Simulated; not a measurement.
Runs of the program on AgAu. Symmetry: P4/mmm, No. 123, tetragonal system. Conventional cell: a = 3.057 Å, b = 3.057 Å, c = 4.295 Å, α = 90.00°, β = 90.00°, γ = 90.00°. Ag (site symmetry 4/mmm) has 8 Au at 3.05 Å and 4 Ag at 3.06 Å as nearest neighbours. Au (site symmetry 4/mmm) is surrounded by 8 Ag at 3.05 Å and 4 Au at 3.06 Å. The cell was built by a generator and needn't be a form met in nature.

```csv
task,level,cell,k mesh,cutoff (eV),smearing,points for each segment of the path,mesh quality,gap on the mesh (eV),pressure (GPa),relaxed volume (Å³/atom)
relaxation of cell and atoms,RPBE+D3(BJ),relaxed,9 × 9 × 6,420,fermi-dirac 0.05 eV,-,not flagged,none,0.0,14.59
single point,PBE,as given,9 × 9 × 6,420,gaussian 0.012 eV,-,not flagged,none,-9.5,-
relaxation of cell and atoms,BLYP,relaxed,9 × 9 × 6,420,fermi-dirac 0.05 eV,-,not flagged,none,0.0,19.30
relaxation of cell and atoms,PBEsol+D4,relaxed,9 × 9 × 6,420,fermi-dirac 0.05 eV,-,not flagged,none,0.0,(b)
single point,r2SCANh,as given,5 × 5 × 3,500,fermi-dirac 0.05 eV,-,coarse,none,-11.9,-
band structure,HSEsol,as given,5 × 5 × 3,420,fermi-dirac 0.05 eV,4,coarse,none,(a),-
band structure,r2SCAN,as given,9 × 9 × 6,500,fermi-dirac 0.05 eV,14,not flagged,none,-12.0,-
relaxation of cell and atoms,RPBE+D4,relaxed,9 × 9 × 6,420,fermi-dirac 0.05 eV,-,not flagged,none,0.0,(c)
```

Alike in all rows: potentials or basis built-in PAW; no spin polarisation.

Q: Fill in the values left out.

A: (a) -14.4; (b) 16.42; (c) 16.96.

Caveats: some runs use coarse meshes; the PAW data sets come from PBE, with cores solved anew for the run's functional, which leaves a small shift of forces and pressure (some runs); the plane-wave basis is chosen anew once the cell has moved, so the energies of steps on either side of that aren't comparable (some runs); the volume moved by over 15 % (some runs); pairwise dispersion overbinds metals, which lowers pressure and volume (some runs); the thresholds are loose for stress (some runs); spin-orbit coupling is left out, which moves the levels of the heavy elements (some runs).

A k mesh can miss the band edges, and the runs leave out spin-orbit coupling on Ag, Au.

A gap of «none» marks a metal or a gap under the smearing width.

Cost: 8 timed runs behind this (inputs of 2 atoms) took 1.8 s to 3.4 min of wall time each (median 24 s), on 2 threads of AMD EPYC (Zen 3) or Intel Xeon at 2.7 GHz. Among them: PBE single point, 1.8 s; r2SCAN band structure, 8.2 s; PBEsol+D4 cell relaxation, 24 s; RPBE+D4 cell relaxation, 24 s; RPBE+D3(BJ) cell relaxation, 25 s; HSEsol band structure, 3.4 min. Launch command: `dft run input.yaml --threads 2 --pin off --max-ram 5632MiB --backend cpu --events-out ev --progress --plain --runs-dir out`. This isn't a like-for-like benchmark. The hosts were shared with other jobs. The program was a development build.
